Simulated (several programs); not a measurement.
**What each method gives for CuCl (honeycomb monolayer)**

A free-standing honeycomb monolayer of CuCl, relaxed with r2SCAN in the unnamed code, was computed with several methods. In-plane lattice: a = 3.845 Å, b = 3.845 Å, γ = 120.0°; thickness between the outer nuclei 0.00 Å. Around Cu lie 3 Cl at 2.22 Å; around Cl lie 3 Cu at 2.22 Å. The calculation is spin-unpolarised, and the structure need not be a phase that has been made.

```
CELL_PARAMETERS angstrom
3.84455 0.00000 0.00000
-1.92227 3.32948 0.00000
0.00000 0.00000 24.60000
ATOMIC_POSITIONS crystal
Cu 0.33333 0.66667 0.33335
Cl 0.66667 0.33333 0.33331
```
The sheet repeats along a and b alone.

Gaps and times are for a single point on this cell. Times are rough, from shared hosts (AMD EPYC 7R13 Processor; Intel Xeon 6975P-C; NVIDIA H100 80GB HBM3), and each method has its own mesh and cell size. A dagger marks a closed or tiny gap in a crystal that DFT finds insulating: a failure of the method or a wrong SCF state. PM6 (MOPAC), PM7 (MOPAC), GFN1-xTB (tblite), GFN2-xTB (tblite) treat a cluster of cells at its zone centre, which samples few k points: where these miss a band edge, the gap comes out too large for that reason alone. Gaps from k meshes are read at a limited set of points (mesh, symmetry points, PBE's band edges), so each method's own least gap may be somewhat smaller. xTB and the PM methods were fitted mostly to molecules, and can miss a solid's gap by electronvolts. Minimal bases can be far off for gaps. Times of the plane-wave ladder aren't listed, since it ran on unlike processors and cards. GLLB-SC's gap includes the derivative discontinuity. d marks a direct gap, i an indirect one (no mark: not told apart), a dash a value that wasn't computed or didn't pass its checks.

```
                              method              kind  gap (eV)  atoms computed  processor time
                   GFN1-xTB (tblite)     tight binding      3.56         cluster               –
                         PM6 (MOPAC)    semi-empirical      3.77         cluster               –
                   GFN2-xTB (tblite)     tight binding      7.20         cluster               –
                         PM7 (MOPAC)    semi-empirical      7.20         cluster               –
light PBE (260 eV and a coarse mesh)  light plane-wave    1.44 d               2           2.2 s
              PBE/single zeta (GPAW)       small basis     0.00†               2               –
                                 PBE         semilocal    1.21 d               2               –
                                 LDA         semilocal    1.14 d               2               –
                              r2SCAN         semilocal    1.58 d               2               –
                      GLLB-SC (GPAW)   model potential      3.41               2               –
                                PBE0            hybrid    3.68 d               2               –
                               HSE06            hybrid    2.94 d               2               –
                             r2SCANh            hybrid    2.52 d               2               –
                        Hartree-Fock    exact exchange    9.60 d               2               –
```

Against HSE06 (2.94 eV) and with closed or daggered gaps left aside, the nearest gap at the points sampled is that of r2SCANh (-0.42 eV) and the farthest that of Hartree-Fock (+6.66 eV). HSE06 is only a yardstick of convenience, and nearness to it can be luck.
